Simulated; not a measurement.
Crystal: CuO.

```
CELL_PARAMETERS angstrom
3.42205 0.00000 0.00000
0.00000 3.42205 0.00000
0.00000 0.00000 4.26046
ATOMIC_POSITIONS crystal
Cu 0.00000 0.50000 0.00000
Cu 0.50000 0.00000 0.50000
O 0.00000 0.00000 0.25000
O 0.00000 0.00000 0.75000
```

Measurements of this composition are mostly on another form, of space group No. 15.

A run of the program on this cell left the log below. Logs are shortened: lines on timing, memory, paths and dates and some standing lists are left out, and cuts for length are marked.

```text
Warning: RAYON_NUM_THREADS=2 ignored (pool sized by the plan → 2); use --threads N
scf.n_extra_bands = 10 over 25 filled bands (N_el = 50.0): the run solves 35 bands
Engine: dft, aarch64-unknown-linux-gnu
Pseudopotentials: kind: nc
Pseudopotential: Cu, nc, valence charge 19, recommended cutoff 1251.723767 eV (normal), Cu.nc.paw
Pseudopotential: O, nc, valence charge 6, recommended cutoff 1240 eV (normal), O.nc.paw
Functional definition: PBE
  parameter kappa = 0.804
  parameter beta = 0.06672455060314922
  exchange = pbe_x(kappa = kappa, mu = beta*pi^2/3)
  correlation = pbe_c(beta = beta)
Crystal: 4 atoms, lattice volume = 49.892 Å³
Basis set: ecut = 1251.723767 eV, 5021 PW (Γ), exchange–correlation on 80×80×100 points (8 copies of the dense FFT grid, shifted against one another)
Bands: 35, of which v1, the nominal top of the filled ones, is band 25 counted from 1 (24 counted from 0)
Symmetry: 16 space group operations
Space group: P42/mmc (ITA 131), of the structure as read, at distance tolerance 3.7e-5 Å
k-points: 60 of 384
Non-local potential: Cu, projectors of the file, l = 0: 2, l = 1: 2, l = 2: 2, l = 3: 1
Non-local potential: O, projectors of the file, l = 0: 2, l = 1: 2, l = 2: 1
Initial density: superposition of atomic densities (chi_scale 0.1, normalization cell, long waves kept (reshape's long-wave potential 0.01 eV rms))
Initial wavefunctions: pseudopotential atomic-orbital guess
Functional: x = pbe(κ = 0.804, μ = 0.2195149727645171), c = pbe(β = 0.06672455060314922)
SCF iter   1: F=—  HF=-11252.177450 eV  |F-HF|=—  |Δ(HF+E_count)|=         —  Δρ=1.07e-1  dr2=3.19e0  ethr=3.10e-3  ⟨swp⟩=5.5  Hψ=8195  notcnv=0  defer=20
preconditioner: auto → LDOS  [metal: Δε(μ)=0.034 eV  Ē_g=14.135 eV  σ=0.050 eV  W_gap=0.17  n_scr=18 (ndim 8)  ℏωp=30.7 eV  f_vac=0.078  D(μ)=3.32/eV (n_scr^D=28)  β→1.0]
SCF iter   2: F=—  HF=-11251.645513 eV  |F-HF|=—  |Δ(HF+E_count)|=   5.32e-1  Δρ=3.92e-2  dr2=3.58e-1  ethr=3.10e-3  ⟨swp⟩=3.0  Hψ=4440  notcnv=0  defer=203
SCF iter   3: F=—  HF=-11251.642631 eV  |F-HF|=—  |Δ(HF+E_count)|=   2.88e-3  Δρ=2.09e-2  dr2=1.38e-1  ethr=7.17e-4  ⟨swp⟩=2.6  Hψ=3594  notcnv=0  defer=198
SCF iter   4: F=—  HF=-11251.621436 eV  |F-HF|=—  |Δ(HF+E_count)|=   2.12e-2  Δρ=9.94e-3  dr2=1.78e-2  ethr=2.75e-4  ⟨swp⟩=2.2  Hψ=2888  notcnv=0  defer=198
SCF iter   5: F=—  HF=-11251.620338 eV  |F-HF|=—  |Δ(HF+E_count)|=   1.10e-3  Δρ=1.43e-3  dr2=3.23e-4  ethr=3.55e-5  ⟨swp⟩=2.0  Hψ=2866  notcnv=0  defer=198
SCF iter   6: F=—  HF=-11251.620317 eV  |F-HF|=—  |Δ(HF+E_count)|=   2.07e-5  Δρ=8.29e-5  dr2=1.22e-6  ethr=6.46e-7  ⟨swp⟩=2.2  Hψ=3227  notcnv=0  defer=195
SCF iter   7: F=—  HF=-11251.619775 eV  |F-HF|=—  |Δ(HF+E_count)|=   5.41e-4  Δρ=1.73e-5  dr2=2.81e-8  ethr=2.00e-10  ⟨swp⟩=10.0  Hψ=11441  notcnv=0
SCF iter   8: F=-11251.619775 eV  HF=-11251.619775 eV  |F-HF|=1.64e-11  |Δ(HF+E_count)|=  4.73e-11  Δρ=1.76e-6  dr2=2.61e-10  ethr=5.61e-11  ⟨swp⟩=2.1  Hψ=6712  notcnv=0
SCF 1 converged in 8 iterations: F = -11251.619775 eV  dr2 = 2.61e-10
NSCF: frozen V_eff on 129 k-points
SCF converged after 8 iterations
Free energy (F): -11251.619775 eV
Harris-Foulkes:  -11251.619775 eV  (|F-HF|=1.64e-11)
Internal energy: -11251.600124 eV  (E = F + TS)
E sigma→0 (E₀):  -11251.609950 eV
Entropy (-TS):   -0.019652 eV (-4.913 meV/atom)
Fermi energy:    9.535070 eV
--- Per-component energies (eV) ---
  E_band       = -981.545969
  E_kinetic    = 5374.486449
  E_local      = -11074.715786  (includes V_loc(G=0)·N_el)
  E_nonlocal   = -1988.967941
  E_hartree    = 4137.356765
  E_xc         = -1520.990576
  E_vxc        = -1567.062707  (∫ρ·V_xc dr)
  E_ewald      = -6178.769034
  E_smearing   = -0.019652  (= −TS)
  E_closure    = 0.000000  (closes the sum)
  Σ components = -11251.619775   (vs F -11251.619775, Δ=0.00e0)
--- Forces (eV/Å), atoms counted from 1 ---
  atom   1  Cu     0.00000000     0.00000000     0.00000000
  atom   2  Cu     0.00000000    -0.00000000     0.00000000
  atom   3  O      0.00000000     0.00000000     0.00000000
  atom   4  O      0.00000000     0.00000000     0.00000000
  max |Σ_I F_I| component: 5.17e-28 eV/Å
--- Stress (GPa, compression-positive) ---
      -14.742175       0.000000       0.000000
        0.000000     -14.742175       0.000000
        0.000000       0.000000      21.211261
  P = ⅓ Tr σ = -2.7577 GPa (-27.577 kbar)
--- Band table (eV; the first three rows and the last of 60) ---
  k-point 0: bands = ["-102.9079", "-102.9074", "-60.4368", "-60.4368", "-60.3104", "-60.3055", "-60.1158", "-60.1158", "-10.5368", "-7.7484", "1.6414", "4.2902", "4.2902", "4.8162", "4.8162", "5.9158", "6.8234", "7.0514", "7.2564", "7.3695", "7.3695", "7.3703", "8.3101", "9.9664", "10.0265", "10.1925", "10.1925", "15.6594", "16.7079", "19.1860", "20.7486", "20.7486", "22.7359", "22.9739", "22.9739"]
  k-point 1: bands = ["-102.9078", "-102.9074", "-60.4368", "-60.4368", "-60.3101", "-60.3058", "-60.1158", "-60.1158", "-10.3994", "-8.0190", "2.1294", "4.1656", "4.1656", "4.9676", "4.9676", "6.0252", "6.8392", "7.0727", "7.1689", "7.3488", "7.4344", "7.4344", "8.2451", "9.0353", "10.0356", "10.0356", "10.6434", "14.2648", "17.6464", "20.2808", "20.8717", "20.8717", "21.9463", "23.0085", "23.0085"]
  k-point 2: bands = ["-102.9077", "-102.9075", "-60.4368", "-60.4368", "-60.3092", "-60.3067", "-60.1158", "-60.1158", "-10.0007", "-8.6618", "3.3903", "4.0057", "4.0057", "5.1778", "5.1778", "6.1798", "6.7158", "6.8468", "7.1308", "7.2902", "7.6022", "7.6022", "8.0710", "8.1293", "9.6910", "9.6910", "11.1465", "12.7864", "18.3909", "20.5363", "21.1620", "21.1620", "22.9340", "22.9868", "22.9868"]
  k-point 59: bands = ["-102.9075", "-102.9075", "-60.4385", "-60.4385", "-60.3077", "-60.3077", "-60.1168", "-60.1168", "-9.0778", "-9.0778", "3.8279", "3.8279", "4.1315", "4.1315", "5.4581", "5.4581", "6.9237", "6.9237", "7.1052", "7.1052", "7.8344", "7.8344", "7.9943", "7.9943", "8.3809", "8.3809", "13.1103", "13.1103", "17.8358", "17.8358", "18.6576", "18.6576", "25.4136", "25.4136", "28.1579"]
```

Task: Write the input and the command behind it.

Result: Band structure with PBE, no spin polarisation. The files as run (others can give the same):

input.yaml
```yaml
crystal:
  lattice:
    - [3.42205097, 0.0, 0.0]
    - [0.0, 3.42205097, 0.0]
    - [0.0, 0.0, 4.26046148]
  atoms:
    - { symbol: Cu, position: [0.0, 0.5, 0.0] }
    - { symbol: Cu, position: [0.5, 0.0, 0.5] }
    - { symbol: O, position: [0.0, 0.0, 0.25] }
    - { symbol: O, position: [0.0, 0.0, 0.75] }
hamiltonian:
  xc: pbe
  pseudopotentials: { kind: nc }
kpoints:
  mp_grid: { grid: [8, 8, 6] }
  band_path:
    path:
      - [[0.0, 0.0, 0.0], [0.0, 0.5, 0.0], [0.5, 0.5, 0.0], [0.0, 0.0, 0.0], [0.0, 0.0, 0.5], [0.0, 0.5, 0.5], [0.5, 0.5, 0.5], [0.0, 0.0, 0.5]]
      - [[0.0, 0.5, 0.0], [0.0, 0.5, 0.5]]
      - [[0.5, 0.5, 0.0], [0.5, 0.5, 0.5]]
    npoints: 14
scf:
  occupations: { method: fermi_dirac, width: 0.05 }
  n_extra_bands: 10
output:
  forces: true
  stress: true
  eigenvalues: true
  fatbands: false
```

Potentials or basis: NC.
Launch:
```bash
$ dft run input.yaml --threads 2 --pin off --max-ram 5632MiB --backend cpu --events-out ev --progress --plain --runs-dir out
```

Caveat: the run has no spin polarisation; semilocal functionals often make such compounds metallic where correlation or magnetic order opens a gap, which also shifts bond lengths.

Run time: the PBE band structure behind this (4 atoms in its input) needed 23 s of wall time on 2 threads of Arm Neoverse V1, with a peak memory of 0.72 GiB. The host was shared with other jobs. The program was a development build.
